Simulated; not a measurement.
## SrSi (CrB-type structure)

Level of theory: DFT, PBE, scalar-relativistic, no spin polarisation; plane waves to 420 eV with PAW datasets, 6×3×6 k-mesh, Gaussian smearing of 0.05 eV; PAW files: the program's generated set soft_2.

```xyz
8
Lattice="2.4105 -5.6796 0.0000 4.8209 11.3593 0.0000 0.0000 0.0000 4.0534" Properties=species:S:1:pos:R:3 pbc="T T T"
Sr    2.4105   -4.1018    1.0134
Sr    2.4105    4.1018    3.0401
Si    2.4105   -0.7271    1.0134
Si    2.4105    0.7271    3.0401
Sr    4.8209    1.5778    1.0134
Sr    4.8209    9.7815    3.0401
Si    4.8209    4.9525    1.0134
Si    4.8209    6.4068    3.0401
```

The start was a prototype's sites filled with these elements; the Crystallography Open Database holds the compound in this structure.

The cell above (space group Cmcm at a tolerance of 0.05 Å) comes from a relaxation within its symmetry on a finer mesh. All atoms were then moved at random (spread 0.05 Å) and the cell was relaxed without symmetry.

A non-hydrostatic stress of up to 0.3 GPa remains in this cell.

Question: What does it relax into?

Answer: It returns: the energy ends 0.4 meV/atom under the undisturbed cell and space group Cmcm is found again (tolerance 0.05 Å). The test covers only distortions that fit this cell.

The k-mesh is coarse, so small energy differences aren't converged.

Wall time of the runs with 8 atoms in the input, where recorded: PBE single point, 12 s; PBE cell relaxation, 2.1 min. They ran on 2 threads of Arm Neoverse V1. Launch command: `dft run input.yaml --threads 2 --pin off --max-ram 2662MiB --backend cpu --events-out ev --progress --plain --runs-dir out`. This isn't a like-for-like benchmark. The hosts were shared with other jobs. The program was a development build.
